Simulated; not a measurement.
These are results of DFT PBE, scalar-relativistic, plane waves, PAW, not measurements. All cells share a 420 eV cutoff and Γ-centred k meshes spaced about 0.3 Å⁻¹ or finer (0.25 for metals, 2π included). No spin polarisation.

Temperature and zero-point effects are left out.

Compare these two cells of Zr4Ge3Ir, each relaxed at this level.

A.

Space group I4/mcm (No. 140). a = 10.411 Å, b = 10.411 Å, c = 5.437 Å, α = 90.00°, β = 90.00°, γ = 90.00°
| atom | site | symmetry | x | y | z |
| --- | --- | --- | --- | --- | --- |
| Zr | 16k | m.. | 0.9201 | 0.7796 | 0.0000 |
| Ge | 4a | 422 | 0.0000 | 0.0000 | 0.7500 |
| Ge | 8h | m.2m | 0.1523 | 0.6523 | 0.0000 |
| Ir | 4b | -42m | 0.0000 | 0.5000 | 0.7500 |

B.

Space group P-3m1 (No. 164). a = 4.075 Å, b = 4.075 Å, c = 11.436 Å, α = 90.00°, β = 90.00°, γ = 120.00°
```
atom  site  symmetry       x       y       z
  Zr    2d       3m. 0.3333  0.6667  0.8793
  Zr    2d       3m. 0.3333  0.6667  0.3746
  Ge    1b      -3m. 0.0000  0.0000  0.5000
  Ge    2c       3m. 0.0000  0.0000  0.2438
  Ir    1a      -3m. 0.0000  0.0000  0.0000
```

Question: Which is lower in energy, and by how much?

Answer: A is lower, by 6 meV/atom. A has space group I4/mcm (No. 140), 18.4 Å³/atom and no gap on its mesh; B has space group P-3m1 (No. 164), 20.6 Å³/atom and no gap. Counting Ge atoms around Ir and Zr (those within 1.25 times the shortest such distance or 1.15 times the sum of covalent radii, 1.27 where that leaves under three; a slash parts the counts of unlike sites), A has Zr 6, Ir 4 and B has Zr 3/6, Ir 2. The denser one is the lower, and pressure would at first widen the difference. In A, Zr is surrounded by 4 Ge at 2.76–2.88 Å, 1 Zr at 2.94 Å, 2 Ge at 3.12 Å, 2 Zr at 3.19 Å, 2 Ir at 3.32 Å and 4 Zr at 3.42–3.45 Å; around Ge on a site of symmetry 422 lie 2 Ge at 2.72 Å and 8 Zr at 2.79 Å; around Ir lie 4 Ge at 2.62 Å, 2 Ir at 2.72 Å and 8 Zr at 3.32 Å; 1 more site not described. In B, around Zr on its first site lie 3 Ir at 2.73 Å and 3 Ge at 2.74 Å; Ge on a site of symmetry -3m has 6 Zr at 2.76 Å and 2 Ge at 2.93 Å; around Ir lie 6 Zr at 2.73 Å and 2 Ge at 2.79 Å; 2 more sites not described. Both come from trial cells of a structure search, whose lowest cell (Pm, 19.2 Å³/atom) lies 88 meV/atom below the lower of the two.

For metals, differences of a few meV/atom aren't resolved. Spin–orbit coupling, which can matter for Ir, is left out. Trial moments fell under 0.15 μB along the way in I4/mcm and P-3m1; another start might hold them. Cells relaxed within their symmetry can be saddle points. Some structure types and database cells were kept out of the candidates from the start, so a known form may be missing.

Wall time of the runs with 8 to 16 atoms in the input, where recorded: PBE single point (2 runs), 9.5 to 39 s each; PBE cell relaxation (3 runs), 62 s to 2 min each. They ran on one thread of AMD EPYC 9R45 (Zen 5). Launch command: `dft run input.yaml --threads 1 --pin off --max-ram 2560MiB --backend cpu --events-out ev --progress --plain --runs-dir out`. This isn't a like-for-like benchmark. The hosts were shared, and the program was a development build.
